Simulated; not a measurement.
EuCl$_{2}$ (Fm-3m) at 3 levels of theory

One geometry, relaxed with PBE; plane waves with PAW potentials, scalar-relativistic. Collinear spin, ending at 7.0 μB a primitive cell. Gaps are the least over mesh and band path; pressure is positive in compression.

```cif
data_structure
_symmetry_space_group_name_H-M 'Fm-3m'
_symmetry_Int_Tables_number 225
_cell_length_a 6.9909
_cell_length_b 6.9909
_cell_length_c 6.9909
_cell_angle_alpha 90.000
_cell_angle_beta 90.000
_cell_angle_gamma 90.000
_cell_volume 341.66
loop_
_atom_site_label
_atom_site_type_symbol
_atom_site_symmetry_multiplicity
_atom_site_Wyckoff_symbol
_atom_site_fract_x
_atom_site_fract_y
_atom_site_fract_z
_atom_site_occupancy
Eu1 Eu 4 b 0.50000 0.00000 0.00000 1
Cl1 Cl 8 c 0.25000 0.75000 0.75000 1
```

| level | cutoff (eV) | k mesh | gap (eV) | pressure (GPa) | largest moment (μB) |
| --- | --- | --- | --- | --- | --- |
| PBE | 420 | 8×8×8 | 1.17 | 0.0 | 6.88 |

Problem. What comes out on the same cell with r2SCAN, PBEsol?

Solution.
| level | cutoff (eV) | k mesh | gap (eV) | pressure (GPa) | largest moment (μB) |
| --- | --- | --- | --- | --- | --- |
| r2SCAN | 500 | 8×8×8 | 1.49 | -0.7 | 6.91 |
| PBEsol | 420 | 8×8×8 | 1.01 | -2.3 | 6.88 |

The state reached may not be the lowest one. Spin-orbit coupling matters for the bands of heavy elements and is left out.

The cell was found from a structure generator's guess, not taken from experiment. The 4f shell has no Hubbard U here.

Run times: 4 of the runs behind this (inputs of 3 atoms) took 21 to 69 s of wall time each, on one thread of Arm Neoverse V1. Among them: PBE cell relaxation, 21 s; PBEsol single point, 37 s; r2SCAN single point, 69 s. Launch command: `dft run input.yaml --threads 1 --pin off --max-ram 2048MiB --backend cpu --events-out ev --progress --plain --runs-dir out`. This isn't a like-for-like benchmark. The hosts were shared with other jobs. The program was a development build.
